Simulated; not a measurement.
## Relaxation: NaCaSc

Input:

```yaml
crystal:
  lattice:
    - [-0.02386119, 4.23101374, 0.0607592]
    - [4.16790493, -0.02386119, -0.00726296]
    - [2.0853646, 1.99195957, -8.04608683]
  atoms:
    - { symbol: Sc, position: [0.487068, 0.004506, 0.002639] }
    - { symbol: Sc, position: [0.990811, 0.448285, 0.011887] }
    - { symbol: Ca, position: [0.306368, 0.347162, 0.360627] }
    - { symbol: Ca, position: [0.668596, 0.63471, 0.65516] }
    - { symbol: Na, position: [0.120802, 0.15727, 0.74075] }
    - { symbol: Na, position: [0.893801, 0.876541, 0.260352] }
kpoints:
  mp_grid: { grid: [5, 5, 3], shift: [0.0, 0.5, 0.5] }
magnetization:
  spin_polarized: false
scf:
  occupations: { method: fermi_dirac }
  lower_state_search: "off"
hamiltonian:
  pseudopotentials: { kind: paw }
  xc: r2scan
basis:
  ecutwfc: 500
  fft_grid_basis: typed
relax:
  max_steps: 60
  cell: { p_target: 0.0 }
  f_tol: 0.03
output:
  forces: true
  stress: true
  eigenvalues: true
  populations: true
  elf: true
  write_potential: true
  volumetric_format: npy
  dos:
    e_range: [-12, 8]
    de: 0.05
    projected: { site_lists: { Ca: [Ca], Na: [Na], Sc: [Sc] } }
  bader: false
checkpoint:
  read: saved_state
```

Run with:

```bash
dft run input.yaml --threads 2 --pin off --max-ram 2560MiB --backend cpu --events-out ev --progress --plain --runs-dir out
```

Origin of the cell: a known structure type with other elements, at an estimated volume, so it need not be a known compound.

The smearing width isn't typed, so it takes its default of 0.1 eV.

The saved state is a converged single point of the same cell.

Steps («new basis» is an SCF on plane waves selected anew at the same cell):

```json
{"step": "1", "ΔF (meV/atom)": "0.0", "max force component (eV/Å)": "1.660", "P (GPa)": "13.94", "volume (Å³)": "142.33", "SCF iterations": "6", "step was": "accepted"}
{"step": "2", "ΔF (meV/atom)": "-266.0", "max force component (eV/Å)": "0.497", "P (GPa)": "6.79", "volume (Å³)": "161.33", "SCF iterations": "9", "step was": "accepted"}
{"step": "3", "ΔF (meV/atom)": "-378.9", "max force component (eV/Å)": "0.158", "P (GPa)": "2.12", "volume (Å³)": "183.33", "SCF iterations": "9", "step was": "accepted"}
{"step": "4", "ΔF (meV/atom)": "-400.6", "max force component (eV/Å)": "0.038", "P (GPa)": "-0.04", "volume (Å³)": "200.82", "SCF iterations": "9", "step was": "accepted"}
{"step": "5", "ΔF (meV/atom)": "-408.2", "max force component (eV/Å)": "0.051", "P (GPa)": "-0.14", "volume (Å³)": "201.09", "SCF iterations": "8", "step was": "accepted"}
{"step": "6", "ΔF (meV/atom)": "-412.5", "max force component (eV/Å)": "0.015", "P (GPa)": "-0.16", "volume (Å³)": "201.68", "SCF iterations": "7", "step was": "accepted"}
{"step": "7", "ΔF (meV/atom)": "-417.8", "max force component (eV/Å)": "0.031", "P (GPa)": "-0.18", "volume (Å³)": "201.46", "SCF iterations": "7", "step was": "accepted"}
{"step": "8", "ΔF (meV/atom)": "-431.5", "max force component (eV/Å)": "0.078", "P (GPa)": "-0.01", "volume (Å³)": "198.64", "SCF iterations": "8", "step was": "accepted"}
{"step": "9", "ΔF (meV/atom)": "-441.8", "max force component (eV/Å)": "0.083", "P (GPa)": "0.17", "volume (Å³)": "195.06", "SCF iterations": "8", "step was": "accepted"}
{"step": "10", "ΔF (meV/atom)": "-448.2", "max force component (eV/Å)": "0.035", "P (GPa)": "0.29", "volume (Å³)": "192.53", "SCF iterations": "9", "step was": "accepted"}
{"step": "11", "ΔF (meV/atom)": "-453.1", "max force component (eV/Å)": "0.061", "P (GPa)": "-0.11", "volume (Å³)": "194.33", "SCF iterations": "9", "step was": "accepted"}
{"step": "12", "ΔF (meV/atom)": "-453.7", "max force component (eV/Å)": "0.092", "P (GPa)": "-0.17", "volume (Å³)": "193.60", "SCF iterations": "10", "step was": "accepted"}
{"step": "13", "ΔF (meV/atom)": "-455.2", "max force component (eV/Å)": "0.029", "P (GPa)": "0.13", "volume (Å³)": "192.17", "SCF iterations": "8", "step was": "accepted"}
{"step": "14", "ΔF (meV/atom)": "-455.4", "max force component (eV/Å)": "0.007", "P (GPa)": "-0.04", "volume (Å³)": "193.32", "SCF iterations": "8", "step was": "accepted"}
{"step": "15", "ΔF (meV/atom)": "-455.4", "max force component (eV/Å)": "0.002", "P (GPa)": "0.01", "volume (Å³)": "192.96", "SCF iterations": "8", "step was": "accepted"}
{"step": "16", "ΔF (meV/atom)": "-466.9", "max force component (eV/Å)": "0.002", "P (GPa)": "0.40", "volume (Å³)": "192.96", "SCF iterations": "10", "step was": "new basis"}
{"step": "17", "ΔF (meV/atom)": "-470.9", "max force component (eV/Å)": "0.013", "P (GPa)": "0.15", "volume (Å³)": "195.07", "SCF iterations": "8", "step was": "accepted"}
{"step": "18", "ΔF (meV/atom)": "-471.9", "max force component (eV/Å)": "0.007", "P (GPa)": "0.01", "volume (Å³)": "196.21", "SCF iterations": "8", "step was": "accepted"}
{"step": "19", "ΔF (meV/atom)": "-472.0", "max force component (eV/Å)": "0.003", "P (GPa)": "-0.02", "volume (Å³)": "196.38", "SCF iterations": "8", "step was": "accepted"}
{"step": "20", "ΔF (meV/atom)": "-472.0", "max force component (eV/Å)": "0.006", "P (GPa)": "-0.01", "volume (Å³)": "196.30", "SCF iterations": "11", "step was": "accepted"}
{"step": "21", "ΔF (meV/atom)": "-472.0", "max force component (eV/Å)": "0.020", "P (GPa)": "0.00", "volume (Å³)": "196.24", "SCF iterations": "10", "step was": "accepted"}
{"step": "22", "ΔF (meV/atom)": "-472.3", "max force component (eV/Å)": "0.020", "P (GPa)": "0.00", "volume (Å³)": "196.24", "SCF iterations": "9", "step was": "new basis"}
```

Step 1, with forces in eV/Å:

```xyz
6
Lattice="-0.024 4.231 0.061 4.168 -0.024 -0.007 2.085 1.992 -8.046" Properties=species:S:1:pos:R:3:forces:R:3 pbc="T T T" step=1
Sc    0.013    2.066    0.008   -1.044    0.408    0.044
Sc    1.870    4.205   -0.039    1.660   -0.271    0.245
Ca    2.192    2.006   -2.886   -0.452    0.514    0.009
Ca    3.996    4.119   -5.235    1.064   -0.133    0.219
Na    2.197    1.983   -5.954   -1.050   -0.040    0.633
Na    4.175    4.279   -2.047   -0.179   -0.478   -1.149
```

Step 2, with forces in eV/Å:

```xyz
6
Lattice="-0.017 4.419 0.059 4.320 -0.017 -0.010 2.170 2.092 -8.428" Properties=species:S:1:pos:R:3:forces:R:3 pbc="T T T" step=2
Sc   -0.062    2.181    0.008   -0.199    0.051   -0.021
Sc    2.043    4.375   -0.034    0.497    0.005    0.196
Ca    2.231    2.144   -3.009   -0.248    0.245    0.182
Ca    4.234    4.301   -5.487    0.437   -0.065   -0.085
Na    2.230    2.077   -6.175   -0.442   -0.006    0.163
Na    4.338    4.451   -2.244   -0.044   -0.230   -0.434
```

Step 3, with forces in eV/Å:

```xyz
6
Lattice="-0.007 4.604 0.048 4.511 -0.007 -0.001 2.252 2.213 -8.806" Properties=species:S:1:pos:R:3:forces:R:3 pbc="T T T" step=3
Sc   -0.050    2.271   -0.015   -0.010    0.075   -0.017
Sc    2.192    4.579   -0.005    0.158   -0.028    0.030
Ca    2.286    2.281   -3.047   -0.054    0.068    0.092
Ca    4.459    4.502   -5.824    0.117   -0.031   -0.041
Na    2.258    2.188   -6.432   -0.144   -0.005    0.056
Na    4.541    4.618   -2.401   -0.067   -0.078   -0.120
```

Step 4, with forces in eV/Å:

```xyz
6
Lattice="0.001 4.812 0.063 4.610 -0.001 0.022 2.261 2.289 -9.011" Properties=species:S:1:pos:R:3:forces:R:3 pbc="T T T" step=4
Sc   -0.017    2.388   -0.016   -0.001    0.013   -0.002
Sc    2.285    4.796    0.026    0.027   -0.004    0.003
Ca    2.316    2.418   -2.987   -0.014    0.003    0.032
Ca    4.533    4.654   -6.040    0.023    0.002   -0.021
Na    2.236    2.245   -6.569   -0.026   -0.010    0.025
Na    4.623    4.832   -2.447   -0.008   -0.003   -0.038
```

Step 5, with forces in eV/Å:

```xyz
6
Lattice="0.003 5.013 0.116 4.474 0.000 0.037 2.164 2.281 -8.895" Properties=species:S:1:pos:R:3:forces:R:3 pbc="T T T" step=5
Sc   -0.010    2.491    0.011    0.000    0.000    0.000
Sc    2.229    4.997    0.087   -0.001    0.000   -0.001
Ca    2.247    2.556   -2.877    0.004    0.006    0.051
Ca    4.371    4.706   -5.959   -0.005   -0.006   -0.051
Na    2.126    2.189   -6.398   -0.002   -0.004   -0.024
Na    4.492    5.073   -2.439    0.003    0.005    0.025
```

Step 6, with forces in eV/Å:

```xyz
6
Lattice="0.005 5.089 0.131 4.410 0.001 0.041 2.126 2.288 -8.908" Properties=species:S:1:pos:R:3:forces:R:3 pbc="T T T" step=6
Sc   -0.006    2.530    0.018   -0.005   -0.003    0.001
Sc    2.202    5.074    0.104   -0.008    0.001   -0.001
Ca    2.215    2.605   -2.847    0.008    0.003    0.011
Ca    4.301    4.742   -5.983   -0.009   -0.004   -0.015
Na    2.083    2.189   -6.408    0.004   -0.007    0.015
Na    4.429    5.157   -2.424    0.008    0.011   -0.011
```

Step 7, with forces in eV/Å:

```xyz
6
Lattice="0.007 5.166 0.149 4.333 0.001 0.044 2.081 2.293 -8.914" Properties=species:S:1:pos:R:3:forces:R:3 pbc="T T T" step=7
Sc   -0.005    2.568    0.026   -0.005   -0.003    0.002
Sc    2.165    5.151    0.123   -0.009    0.001   -0.003
Ca    2.180    2.654   -2.831    0.009    0.000    0.000
Ca    4.216    4.773   -5.984   -0.009   -0.003   -0.006
Na    2.034    2.182   -6.399    0.005   -0.010    0.031
Na    4.356    5.243   -2.419    0.010    0.016   -0.025
```

Step 8, with forces in eV/Å:

```xyz
6
Lattice="0.010 5.332 0.182 4.130 0.002 0.048 1.972 2.308 -8.919" Properties=species:S:1:pos:R:3:forces:R:3 pbc="T T T" step=8
Sc   -0.005    2.650    0.043    0.000   -0.002    0.000
Sc    2.066    5.317    0.159   -0.006    0.000   -0.003
Ca    2.086    2.754   -2.805    0.006    0.005   -0.034
Ca    4.004    4.854   -5.979   -0.010   -0.007    0.032
Na    1.922    2.181   -6.369   -0.001   -0.014    0.078
Na    4.163    5.427   -2.418    0.010    0.017   -0.073
```

Step 9, with forces in eV/Å:

```xyz
6
Lattice="0.012 5.474 0.213 3.927 0.002 0.052 1.863 2.316 -8.961" Properties=species:S:1:pos:R:3:forces:R:3 pbc="T T T" step=9
Sc   -0.004    2.720    0.058   -0.005    0.001    0.000
Sc    1.963    5.458    0.191    0.005   -0.001   -0.003
Ca    1.992    2.845   -2.815    0.004    0.009   -0.020
Ca    3.788    4.912   -5.978   -0.002   -0.012    0.020
Na    1.811    2.168   -6.340   -0.011   -0.018    0.083
Na    3.969    5.588   -2.453    0.010    0.021   -0.080
```

Step 10, with forces in eV/Å:

```xyz
6
Lattice="0.009 5.488 0.311 3.838 -0.001 0.037 1.845 2.137 -9.003" Properties=species:S:1:pos:R:3:forces:R:3 pbc="T T T" step=10
Sc   -0.007    2.726    0.106    0.003    0.000    0.000
Sc    1.918    5.470    0.280   -0.002    0.000    0.000
Ca    1.940    2.954   -2.743    0.002    0.035    0.022
Ca    3.732    4.632   -6.010   -0.004   -0.033   -0.022
Na    1.794    1.874   -6.204    0.008   -0.023    0.002
Na    3.878    5.714   -2.549   -0.008    0.021   -0.002
```

Step 11, with forces in eV/Å:

```xyz
6
Lattice="0.008 5.562 0.422 3.812 -0.003 0.028 1.848 1.960 -9.003" Properties=species:S:1:pos:R:3:forces:R:3 pbc="T T T" step=11
Sc   -0.002    2.758    0.161   -0.019    0.015    0.006
Sc    1.901    5.544    0.387    0.012   -0.014   -0.004
Ca    1.916    3.131   -2.617    0.006   -0.015   -0.047
Ca    3.730    4.349   -6.035    0.004    0.004    0.041
Na    1.806    1.563   -6.077    0.018   -0.051   -0.032
Na    3.842    5.914   -2.579   -0.021    0.061    0.036
```

Step 12, with forces in eV/Å:

```xyz
6
Lattice="0.005 5.533 0.503 3.832 -0.006 0.008 1.895 1.790 -8.964" Properties=species:S:1:pos:R:3:forces:R:3 pbc="T T T" step=12
Sc   -0.017    2.756    0.204    0.056   -0.040   -0.010
Sc    1.921    5.501    0.456   -0.037    0.039    0.003
Ca    1.910    3.210   -2.579   -0.011    0.050    0.032
Ca    3.812    4.059   -5.975   -0.035   -0.023   -0.023
Na    1.871    1.257   -5.991    0.029    0.031   -0.092
Na    3.829    6.022   -2.562   -0.001   -0.056    0.090
```

Step 13, with forces in eV/Å:

```xyz
6
Lattice="0.003 5.512 0.492 3.848 -0.007 0.002 1.913 1.800 -8.900" Properties=species:S:1:pos:R:3:forces:R:3 pbc="T T T" step=13
Sc   -0.009    2.736    0.196    0.000   -0.001    0.001
Sc    1.918    5.488    0.444   -0.001    0.001   -0.002
Ca    1.915    3.231   -2.561   -0.002   -0.029   -0.019
Ca    3.826    4.032   -5.943    0.007    0.028    0.018
Na    1.903    1.262   -6.018   -0.002   -0.012    0.005
Na    3.843    6.000   -2.487   -0.002    0.013   -0.003
```

Step 16, with forces in eV/Å:

```xyz
6
Lattice="0.003 5.498 0.511 3.867 -0.007 -0.002 1.929 1.757 -8.914" Properties=species:S:1:pos:R:3:forces:R:3 pbc="T T T" step=16
Sc   -0.008    2.728    0.206    0.000    0.000    0.000
Sc    1.927    5.474    0.461    0.000    0.000    0.000
Ca    1.923    3.160   -2.564    0.000    0.002   -0.002
Ca    3.856    4.048   -5.940    0.000   -0.001    0.002
Na    1.920    1.276   -6.029    0.000    0.002   -0.002
Na    3.859    5.931   -2.475    0.000   -0.002    0.002
```

Step 17, with forces in eV/Å:

```xyz
6
Lattice="0.006 5.591 0.629 3.838 -0.005 -0.001 1.913 1.577 -8.913" Properties=species:S:1:pos:R:3:forces:R:3 pbc="T T T" step=17
Sc   -0.007    2.774    0.265    0.000    0.000   -0.001
Sc    1.915    5.567    0.579    0.000    0.000    0.000
Ca    1.909    3.163   -2.503    0.000    0.003   -0.004
Ca    3.827    3.956   -5.881    0.000   -0.002    0.005
Na    1.905    1.141   -6.032    0.000   -0.007    0.013
Na    3.831    5.979   -2.351    0.001    0.005   -0.013
```

Step 21, with forces in eV/Å:

```xyz
6
Lattice="0.007 5.605 0.788 3.818 -0.004 -0.001 1.903 1.283 -8.990" Properties=species:S:1:pos:R:3:forces:R:3 pbc="T T T" step=21
Sc   -0.007    2.779    0.343    0.000    0.000    0.002
Sc    1.906    5.579    0.736    0.000    0.000    0.000
Ca    1.900    3.176   -2.434    0.000   -0.020   -0.002
Ca    3.807    3.660   -5.871    0.000    0.020    0.001
Na    1.894    0.842   -6.079    0.000   -0.019   -0.005
Na    3.813    5.994   -2.226    0.000    0.020    0.005
```

Step 22, with forces in eV/Å:

```xyz
6
Lattice="0.007 5.605 0.788 3.818 -0.004 -0.001 1.903 1.283 -8.990" Properties=species:S:1:pos:R:3:forces:R:3 pbc="T T T" step=22
Sc   -0.007    2.779    0.343    0.000    0.000    0.002
Sc    1.906    5.579    0.736    0.000    0.000    0.000
Ca    1.900    3.176   -2.434    0.000   -0.020   -0.002
Ca    3.807    3.660   -5.871    0.000    0.020    0.001
Na    1.894    0.842   -6.079    0.000   -0.019   -0.005
Na    3.813    5.994   -2.226    0.000    0.020    0.005
```

```
Free energy lowered by  : 472.3 meV/atom
Volume change           : 37.88 %
Final pressure          : 0.00 GPa
Relaxation steps listed : 22
```

Caveats: no dispersion correction, so spacings can come out too large where layers or molecules are weakly bound; the k mesh is coarse if the cell is a metal.

It ran for 11 min on 2 threads of AMD EPYC 7R43 64-Core Processor (Zen 3), on a shared host, peak memory 0.99 GiB, from a saved density.
